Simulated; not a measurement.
The calculation used DFT PBE, scalar-relativistic, plane waves, PAW. All cells share a 420 eV cutoff and Γ-centred k meshes spaced about 0.3 Å⁻¹ or finer (0.25 for metals, 2π included). No spin polarisation.

Relaxed forms of HfB₂N₄:

Cell 1.

Space group P1 (No. 1). a = 3.720 Å, b = 4.479 Å, c = 5.246 Å, α = 69.82°, β = 79.48°, γ = 67.20°
| atom | site | symmetry | x | y | z |
| --- | --- | --- | --- | --- | --- |
| Hf | 1a | 1 | 0.3073 | 0.3885 | 0.7952 |
| B | 1a | 1 | 0.5058 | 0.0756 | 0.4047 |
| B | 1a | 1 | 0.5716 | 0.6593 | 0.1624 |
| N | 1a | 1 | 0.6761 | 0.6025 | 0.8856 |
| N | 1a | 1 | 0.3948 | 0.8916 | 0.6912 |
| N | 1a | 1 | 0.5416 | 0.3868 | 0.3989 |
| N | 1a | 1 | 0.5030 | 0.9957 | 0.1622 |

Cell 2.

Space group I-4 (No. 82). a = 4.675 Å, b = 4.675 Å, c = 5.771 Å, α = 90.00°, β = 90.00°, γ = 90.00°
```csv
atom,site,symmetry,x,y,z
Hf,2a,-4..,0.0000,0.0000,0.0000
B,2d,-4..,0.5000,0.0000,0.2500
B,2b,-4..,0.0000,0.0000,0.5000
N,8g,1,0.8469,0.2406,0.6341
```

Cell 3.

Space group Amm2 (No. 38). a = 2.945 Å, b = 8.691 Å, c = 4.570 Å, α = 90.00°, β = 90.00°, γ = 90.00°
```csv
atom,site,symmetry,x,y,z
Hf,2a,mm2,0.0000,0.0000,0.6697
B,4e,m..,0.5000,0.1773,0.1262
N,4d,m..,0.0000,0.0882,0.2325
N,4e,m..,0.5000,0.1718,0.7904
```

Their energies and Kohn–Sham gaps, in order of energy:

```tsv
row	ΔE (meV/atom)	gap on mesh (eV)
a	0	2.70
b	131	1.16
c	318	none
```

Task: Which row belongs to which cell?

Result: Row a is cell 1, row b is cell 3, row c is cell 2. Counting N atoms around B and Hf (those within 1.25 times the shortest such distance or 1.15 times the sum of covalent radii, 1.27 where that leaves under three; a plus sign parts nearer from farther groups): cell 1 (P1, 10.8 Å³/atom) has Hf 6, B 3 and N–N pairs (shortest 1.50 Å); cell 2 (I-4, 9.0 Å³/atom) has Hf 4+4, B 4; cell 3 (Amm2, 8.4 Å³/atom) has Hf 6+2, B 2+2 and N–N pairs (shortest 1.53 Å).

Gaps are read on each cell's k mesh and can be smaller between its points; Kohn–Sham gaps at this level usually fall short of measured ones, and a small gap can close altogether. These runs have no spin–orbit coupling, which can matter for Hf. With atoms moved at random, cell 1 came back. Cell 2 and cell 3 had no clear such test and can be saddle points.

Wall-clock times, where recorded: PBE cell relaxation (3 runs, 7 atoms), 24 s to 2.2 min each on one thread; PBE phonon run, 16 min on 3 threads. They ran on AMD EPYC 9R45 (Zen 5). Launch command of the longest: `dft run input.yaml --threads 3 --pin off --max-ram 7680MiB --backend cpu --events-out ev --progress --plain --runs-dir out`. This isn't a like-for-like benchmark. The hosts were shared with other jobs. The program was a development build.
